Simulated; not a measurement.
This trial cell of GeN was written down by chemical analogy (R-3m, No. 166). Its size is a guess.

```
CELL_PARAMETERS angstrom
1.55000 0.89489 6.70000
-1.55000 0.89489 6.70000
0.00000 -1.78979 6.70000
ATOMIC_POSITIONS crystal
Ge 0.06100 0.06100 0.06100
Ge 0.93900 0.93900 0.93900
N 0.75900 0.75900 0.75900
N 0.24100 0.24100 0.24100
```

The calculation used an electronic-structure code, DFT PBE, scalar-relativistic, plane waves, PAW. Cutoff 420 eV, Gaussian smearing, Γ-centred meshes. Cell and atoms relax first on a coarse mesh, the cell is then made exact in the group found at 0.06 to 0.08 Å, and last on a converged mesh; the steps can't lower the symmetry of their start. No spin polarisation.

A guess keeps its type if space group and coordination stay and the shape of the cell changes little (axis ratios within about 15 %, angles within 6°); the volume may change.

Problem. Does this structure survive the relaxation?

Solution. It keeps its type. The symmetry stays R-3m (No. 166). The volume per atom grows by 8.2 %, from 13.9 to 15.1 Å³. The shortest distance stays 1.90 Å (Ge–N). The ratio c/a of the conventional cell changes by a factor of 1.09. Counting neighbours within 15 % of an atom's shortest distance, the start has Ge 3, N 3 and the end Ge 3, N 3.

Energies over the elements count from the elements' standard structures at the same level (N₂ as a molecule), with no fitted energy shifts.

Problem. At what energy does it end?

Solution. +0.180 eV/atom. A positive value: parting into the elements would lower its energy.

The last run used a 12×12×12 mesh for its 4-atom cell and Gaussian smearing of 0.02 eV. Weakly bound directions are ill-defined at this level, which has no dispersion term. A structure relaxed within its symmetry needn't be a true minimum. Another cell of the same search, in Pnnm, lies 104 meV/atom lower, so this cell isn't the stable form at this level.

Run times: 3 of the runs behind this (PBE cell relaxation; inputs of 4 to 8 atoms) took 19 s to 3.7 min of wall time each, on one thread of AMD EPYC 7R43 (Zen 3). Launch command: `dft run input.yaml --threads 1 --pin off --max-ram 2560MiB --backend cpu --events-out ev --progress --plain --runs-dir out`. The hosts were shared, and the program was a development build.
